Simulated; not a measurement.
A trial structure of Si6Ge was built thus: random cell by space group and Wyckoff sites (Cm, No. 8). Lengths were set from tabulated atomic sizes, so they are only a guess.

```
Si Ge
1.0
     2.21232   -3.12811    0.00000
     2.21232    3.12811    0.00000
    -1.73923    0.00000    8.60745
Si Ge
6 1
Direct
  0.86071 0.47128 0.04896
  0.47128 0.86071 0.04896
  0.04365 0.04365 0.73715
  0.99606 0.51974 0.58672
  0.51974 0.99606 0.58672
  0.44727 0.44727 0.21490
  0.48297 0.48297 0.47923
```

Theory: DFT PBE, scalar-relativistic, plane waves, PAW. Cutoff 420 eV, Gaussian smearing, Γ-centred meshes. Cell and atoms relax first on a coarse mesh, the cell is then made exact in the group found at 0.06 to 0.08 Å, and last on a converged mesh; the steps can't lower the symmetry of their start. No spin polarisation.

A guess keeps its type if space group and coordination stay and the shape of the cell changes little (axis ratios within about 15 %, angles within 6°); the volume may change.

Problem. Does it keep its structure type, or change into something else?

Solution. It doesn't keep its type. The symmetry stays Cm (No. 8). The volume per atom grows by 3.5 %, from 17.0 to 17.6 Å³. The shortest distance goes from 2.03 Å (Si–Ge) to 2.38 Å (Si–Si). Counting neighbours within 15 % of an atom's shortest distance, the start has Ge 5, Si 4/5 and the end Ge 5, Si 5/6/8. In detail, at the end Si on a site of symmetry 1 is surrounded by 7 Si at 2.40–2.79 Å and 1 Si at 3.00 Å; around Si on a site of symmetry m lie 4 Si at 2.46–2.49 Å and 4 Si at 2.78–2.79 Å; Ge has 3 Si at 2.54–2.64 Å and 2 Si at 2.85 Å; 2 more sites not described.

```cif
data_structure
_symmetry_space_group_name_H-M 'Cm'
_symmetry_Int_Tables_number 8
_cell_length_a 5.2128
_cell_length_b 5.4001
_cell_length_c 8.8602
_cell_angle_alpha 90.000
_cell_angle_beta 98.737
_cell_angle_gamma 90.000
_cell_volume 246.52
loop_
_atom_site_label
_atom_site_type_symbol
_atom_site_symmetry_multiplicity
_atom_site_Wyckoff_symbol
_atom_site_fract_x
_atom_site_fract_y
_atom_site_fract_z
_atom_site_occupancy
Si1 Si 4 b 0.23762 0.22229 0.02136 1
Si2 Si 2 a 0.84526 0.00000 0.81622 1
Si3 Si 4 b 0.45067 0.77953 0.61462 1
Si4 Si 2 a 0.60696 0.00000 0.21347 1
Ge1 Ge 2 a 0.05218 0.00000 0.40100 1
```

The last run used an 8×8×4 mesh (in the run's order of axes) for its 7-atom cell and Gaussian smearing of 0.10 eV. A later test with randomly moved atoms came back to the same energy, though modes that don't fit the test's cell weren't probed. Another cell of the same search, in Pm, lies 188 meV/atom lower, so this cell isn't the stable form at this level.

In counts of neighbours, a slash parts the counts of unlike sites.

Time and hardware: 4 of the runs behind this (inputs of 7 to 14 atoms; 1 unconverged or failed) lasted 35 s to 2.3 min of wall time each, on 1 to 4 threads of Intel Xeon Platinum 8488C (Sapphire Rapids). Launch command of the longest: `dft run input.yaml --threads 4 --pin off --max-ram 10240MiB --backend cpu --events-out ev --progress --plain --runs-dir out`. The hosts were shared, so the times are rough. The program was a development build.
